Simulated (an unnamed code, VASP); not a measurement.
## Two plane-wave programs on RbCl

```
CELL_PARAMETERS angstrom
3.93245 0.00000 0.00000
0.00000 3.93245 0.00000
0.00000 0.00000 3.93245
ATOMIC_POSITIONS crystal
Rb 0.00000 0.00000 0.00000
Cl 0.50000 0.50000 0.50000
```

Alike in both runs: task single point; functional PBE0; k mesh 4 × 4 × 4; no spin polarisation.

|  | VASP | unnamed code |
| --- | --- | --- |
| version | VASP 6.6.1 | unnamed code |
| potentials or method | VASP PAW PBE potentials, release 64 (Rb_sv, Cl) | plane waves, PAW |
| plane-wave cutoff (eV) | 520 | 420 |
| occupations | gaussian, width 0.01 eV | fixed |
| valence electrons in the cell | 16 | 16 |

VASP gave:

```
gap on the k mesh at the Fermi level (eV) : 7.06
pressure (GPa)                            : 0.5
```

Task: What did the unnamed code give for the same quantities?

Result: gap on the k mesh at the Fermi level (eV): 7.05; pressure (GPa): 0.5.

The unnamed code warned: «stress_exchange_threshold_loose».

Caveats: the PAW data sets were made with another functional, which shifts forces and pressure a little (VASP). A k mesh can miss the band edges.
